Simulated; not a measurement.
Level of theory: DFT PBE, scalar-relativistic, plane waves, PAW. Settings: cutoff 420 eV, Γ-centred meshes spaced at most about 0.3 Å⁻¹ (2π included), Gaussian smearing. No spin polarisation.

All energies are static (0 K, no zero-point motion).

Two relaxed structures of AlB2P3:

1.

```xyz
12
Lattice="5.9485 0.0000 0.0000 -2.9743 5.1516 0.0000 0.0000 0.0000 5.7285" Properties=species:S:1:pos:R:3 pbc="T T T"
Al    2.9743    1.7172    0.0233
Al    0.0000    3.4344    0.0233
B     0.0000    0.0000    5.6952
B     1.9166    0.0000    2.8820
B    -0.9583    1.6598    2.8820
B     2.0160    3.4918    2.8820
P     0.0000    0.0000    2.0668
P     2.9743    1.7172    2.3536
P     0.0000    3.4344    2.3536
P     1.7557    0.0000    4.8804
P    -0.8779    1.5205    4.8804
P     2.0964    3.6311    4.8804
```

2.

```xyz
12
Lattice="3.3967 0.0000 0.0000 -1.6983 2.9416 0.0000 0.0000 0.0000 17.4482" Properties=species:S:1:pos:R:3 pbc="T T T"
Al    1.6983    0.9805    8.7658
Al    0.0000    1.9611    0.0417
B     1.6983    0.9805    3.0673
B     1.6983    0.9805   14.4249
B     0.0000    1.9611    5.7008
B     0.0000    1.9611   11.7914
P     1.6983    0.9805    5.0698
P     1.6983    0.9805   11.1553
P     1.6983    0.9805   16.4047
P     0.0000    1.9611    2.4312
P     0.0000    1.9611    7.6806
P     0.0000    1.9611   13.7939
```

Question: Which would you expect to be lower, and how large is the difference?

Answer: Cell 1 is lower, by 22 meV/atom. Cell 1 has Al and B ordered on wurtzite sites, space group P31m (No. 157), 14.6 Å³/atom and a gap of 0.96 eV on its mesh; cell 2 has Al and B ordered on wurtzite sites, space group P6_3mc (No. 186), 14.5 Å³/atom and a gap of 0.18 eV. In cell 1, around Al lie 4 P at 2.28–2.33 Å; B on a site of symmetry 3m is surrounded by 3 P at 1.94 Å and 1 P at 2.10 Å; P on a site of symmetry 3m has 4 B at 2.08–2.10 Å; 3 more sites not described. In cell 2, around Al lie 3 P at 2.24 Å and 1 P at 2.39 Å; around B on its first site lie 4 P at 2.00–2.06 Å; P on its first site is surrounded by 4 B at 2.00–2.06 Å; 3 more sites not described. Both come from invented guesses. Shaken at random and relaxed again, cell 1 came back. The lowest form computed isn't among them: it has Al and B ordered on zinc blende sites, space group I-4m2 (No. 119), 14.5 Å³/atom and lies 32 meV/atom below the best shown.

Kohn–Sham gaps at this level usually fall short of measured ones. Cells without such a test can be saddle points. Some structure types and database cells were kept out of the candidates from the start, so a known form may be missing.
